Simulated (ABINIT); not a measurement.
A calculation with ABINIT 10.8.3 (patched build) of TiP (ASE script, structure typed inline):

run.py

```python
import json, os
import numpy as np
from ase.units import GPa
from ase.calculators.abinit import Abinit, AbinitProfile
from ase import Atoms

atoms = Atoms(['Ti', 'P'],
              cell=[[0.0, 2.7753, 2.7753], [2.7753, 0.0, 2.7753], [2.7753, 2.7753, 0.0]],
              scaled_positions=[[0.5, 0.5, 0.5], [0.25, 0.25, 0.25]],
              pbc=True)

profile = AbinitProfile(command='abinit', pp_paths=[os.path.abspath('pseudos')])
params = dict(
    pps='pawxml', xc='PBE',
    ecut=544.2277,
    pawecutdg=1088.4554,
    pawxcdev=0,
    kptopt=1,
    ngkpt=[8, 8, 8],
    nshiftk=1,
    shiftk=[0.0, 0.0, 0.0],
    ixc=11,
    nband=13,
    occopt=3,
    tsmear=0.05,
    nstep=100,
    tolvrs=1e-09,
    prtwf=0,
    prtden=0,
)

atoms.calc = Abinit(profile=profile, directory='run', **params)
energy = atoms.get_potential_energy()
forces = atoms.get_forces()
stress = atoms.get_stress()
print(f'energy {energy:.6f} eV')
print('forces (eV/A)')
print(np.round(forces, 5))
print('stress (GPa, Voigt, tension positive)', np.round(stress / GPa, 4))
json.dump(dict(energy=energy, forces=forces.tolist(), stress=stress.tolist(), cell=atoms.cell.tolist(), frac=atoms.get_scaled_positions(wrap=False).tolist()), open('results.json', 'w'))
```

Potentials or basis: JTH PAW PBE v2.0.

Launch:

```bash
$ python run.py
```

The cell was built by a generator and needn't be a form met in nature.

Problem. Write the same calculation in another form: native input, structure typed inline.

Solution. As run:

Contents of run.abi:

```
pp_dirpath "./"
pseudos "Ti.GGA_PBE-JTH.xml, P.GGA_PBE-JTH.xml"

acell 3*1.0 Angstrom
rprim
     0.0000000000     2.7753000000     2.7753000000
     2.7753000000     0.0000000000     2.7753000000
     2.7753000000     2.7753000000     0.0000000000
ntypat 2
znucl 22 15
natom 2
typat 1 2
xcart
     5.2445569137     5.2445569137     5.2445569137
     2.6222784568     2.6222784568     2.6222784568

ecut 20.0
pawecutdg 40.0
pawxcdev 0

kptopt 1
ngkpt 8 8 8
nshiftk 1
shiftk 0.0 0.0 0.0

ixc 11

nband 13
occopt 3
tsmear 0.00183747

nstep 100
tolvrs 1.0e-9

iomode 3
prtwf 0
prteig 0
prtebands 0
enunit 1
prtden 1
prtvha 1
prtvclmb 1
prtpot 1
```

Potentials or basis: JTH PAW PBE v2.0.

Launch:

```sh
$ abinit run.abi > log 2>&1
```

Both were run:

|  | ASE script, structure typed inline | native input, structure typed inline |
| --- | --- | --- |
| Pressure | 0.2 GPa | 0.2 GPa |
| Band gap on the k mesh | none (metal or under the smearing width) | none (metal or under the smearing width) |
| Valence electrons inside the program's atomic spheres | Ti 10.14; P 1.63 | Ti 10.14; P 1.63 |

Keys that steer only the numerical path or the files written may differ.

Of two timed runs behind this (PBE single point; inputs of 2 atoms), the shorter took 17 s of wall time and the longer 18 s, on one thread of Arm Neoverse V2. The hosts were shared with other jobs.
